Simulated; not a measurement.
KH, CsCl type, relaxed with r2SCAN. Space group Pm-3m (No. 221), cubic; a = 3.364 Å in the conventional setting, 19.04 Å³ an atom. K has 8 H at 2.91 Å; H has 8 K at 2.91 Å.

The axes x, y and z are those of this cell:
```xyz
2
Lattice="3.3644 0.0000 0.0000 0.0000 3.3644 0.0000 0.0000 0.0000 3.3644" Properties=species:S:1:pos:R:3 pbc="T T T"
K     0.0000    0.0000    0.0000
H     1.6822    1.6822    1.6822
```

Unstrained: With PBE the valence top lies at R and the conduction bottom at X, 2.251 eV higher; the smallest vertical gap, at R, is 3.646 eV. With r2SCAN the valence top lies at R and the conduction bottom at X, 2.809 eV higher; the smallest vertical gap, at R, is 4.152 eV. HSE06 gives an indirect gap of 3.195 eV, from R to X; the least direct gap is 4.713 eV at R. Meshes: PBE 8×8×8, r2SCAN 8×8×8, HSE06 6×6×6. Strains are changes of length per length, and xy shears are angles. After each strain the atoms were relaxed again with r2SCAN within the symmetry that the strain leaves, so tilts or polar shifts that break it weren't tested; points keep the names that they have in the unstrained zone. (Calculated; spin-unpolarised; the phase may be known or hypothetical.)

(1) Estimate what epitaxial +5.49 % in the xy plane, free normal strain +1.03 % does to the gap.

(2) Estimate what isotropic -2.49 % on every length does to the gap.

(3) Estimate what xy shear, engineering strain (angle) +0.63 % does to the gap.

(4) Order the strained cells by their HSE06 gap, smallest first.
A. isotropic -2.49 % on every length
B. epitaxial +5.49 % in the xy plane
C. xy shear, engineering strain (angle) +0.63 %

Results:

(1) PBE: the gap goes from 2.251 to 2.038 eV (-0.213 eV). r2SCAN: the gap goes from 2.809 to 2.576 eV (-0.233 eV). HSE06: the gap goes from 3.195 to 2.943 eV (-0.252 eV). The r2SCAN energy rises by 17.3 meV an atom.

(2) PBE: the gap goes from 2.251 to 2.345 eV (+0.094 eV). r2SCAN: the gap goes from 2.809 to 2.917 eV (+0.108 eV). HSE06: the gap goes from 3.195 to 3.315 eV (+0.120 eV). The r2SCAN energy rises by 6.2 meV an atom.

(3) PBE: the gap goes from 2.251 to 2.251 eV (0.000 eV). r2SCAN: the gap goes from 2.809 to 2.809 eV (0.000 eV). HSE06: the gap goes from 3.195 to 3.195 eV (0.000 eV). The r2SCAN energy rises by 0.0 meV an atom.

(4) B (2.94 eV), C (3.20 eV), A (3.31 eV).

The meshes of the hybrids are coarse, so their gaps aren't converged to the digits shown.

Time and hardware: 15 timed runs behind this (inputs of 2 atoms) took 0.43 to 50 s of wall time each (median 3.4 s), on 2 to 4 threads of Intel Xeon at 2.5 GHz (Skylake/Cascade Lake), where recorded. Of these: PBE single point (3 runs), 0.43 to 0.81 s each on 4 threads; PBE band structure, 1.6 s on 2 threads; r2SCAN single point (4 runs), 0.84 to 3.4 s each on 2 to 4 threads; r2SCAN relaxation, 6.3 s on 2 threads; PBE relaxation, 6.6 s on 2 threads; HSE06 single point (4 runs), 9.7 to 50 s each on 2 to 4 threads. The times give a sense of scale, and aren't a controlled comparison. Some hosts were shared with other jobs. The program was a development build.
